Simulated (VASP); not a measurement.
**VASP 6.6.1 run: Be2C**

INCAR

```
NSW = 0
LASPH = .TRUE.
NELM = 68
NBANDS = 44
LCHARG = .FALSE.
ENCUT = 520
ISIF = 2
PREC = Accurate
LWAVE = .FALSE.
EDIFF = 1E-7
LREAL = .FALSE.
ISMEAR = -1
IBRION = -1
SIGMA = 0.02
METAGGA = SCAN
```

KPOINTS

```
KPOINTS created by Atomic Simulation Environment
0
Gamma
10 10 10
0 0 0
```

POSCAR

```
C  Be
 1.0000000000000000
     0.0432097128000000    2.2036953512999999    2.2036953512999999
     2.2036953512999999    0.0432097128000000    2.2036953512999999
     2.2036953512999999    2.2036953512999999    0.0432097128000000
 C   Be
   1   2
Cartesian
  0.0000000000000000 -0.0000000000000000  0.0000000000000000
  1.1174091564443407  1.1174091564443407  1.1174091564443407
  3.3331912589556589  3.3331912589556585  3.3331912589556585
```

The recommended PBE PAW datasets give the neutral cell 8 valence electrons.

Command

```
mpirun -np 1 vasp_std
```

Task: How does this run end, and what does it give?

Result: It converged. Results: gap between bands v and c on the k mesh 1.45 eV; least direct gap on the k mesh 4.02 eV; pressure -6.4 GPa. Band v is the last that the valence electrons fill when counted band by band, and c is the next.

OSZICAR

```
N       E                     dE             d eps       ncg     rms          rms(c)
DAV:   1     0.158869694760E+02    0.15887E+02   -0.30786E+03 10208   0.172E+02
DAV:   2    -0.211317069863E+02   -0.37019E+02   -0.34763E+02 12040   0.593E+01
DAV:   3    -0.220060271793E+02   -0.87432E+00   -0.86807E+00 12248   0.786E+00
DAV:   4    -0.220070001370E+02   -0.97296E-03   -0.97288E-03 11980   0.262E-01
DAV:   5    -0.220070012094E+02   -0.10724E-05   -0.10724E-05 12024   0.954E-03    0.522E+00
DAV:   6    -0.195307360932E+02    0.24763E+01   -0.23025E+00 10864   0.224E+00    0.257E+00
DAV:   7    -0.196958697427E+02   -0.16513E+00   -0.10040E-01 10724   0.869E-01    0.139E+00
DAV:   8    -0.197437746869E+02   -0.47905E-01   -0.25105E-02 11804   0.464E-01    0.157E-01
DAV:   9    -0.197443560124E+02   -0.58133E-03   -0.14106E-03 11988   0.837E-02    0.817E-02
DAV:  10    -0.197445182462E+02   -0.16223E-03   -0.11124E-04 11788   0.340E-02    0.152E-02
DAV:  11    -0.197445307471E+02   -0.12501E-04   -0.56489E-06 12120   0.526E-03    0.278E-03
DAV:  12    -0.197445309250E+02   -0.17784E-06   -0.69994E-07 11712   0.255E-03    0.696E-04
DAV:  13    -0.197445311572E+02   -0.23217E-06   -0.43006E-08 11928   0.470E-04    0.448E-04
DAV:  14    -0.197445308435E+02    0.31367E-06   -0.29626E-09  7040   0.132E-04    0.916E-05
DAV:  15    -0.197445307612E+02    0.82251E-07   -0.37448E-11  6432   0.198E-05
   1 F= -.19744531E+02 E0= -.19744531E+02  d E =-.194366E-16
```

Standard output (part)

```
POSCAR found type information on POSCAR C Be
 POSCAR found :  2 types and       3 ions
 LDA part: xc-table for (None), standard interpolation
 POSCAR, INCAR and KPOINTS ok, starting setup
 WAVECAR not read
 entering main loop
```

On sound settings PBE gives a gap of 1.11 eV on its mesh and a pressure of -4.1 GPa for the intended cell.

Timing: the VASP run behind this (3 atoms in its input) needed 3.3 min of wall time on one MPI rank of Intel Xeon Platinum 8488C. The host was shared, so the time is rough.
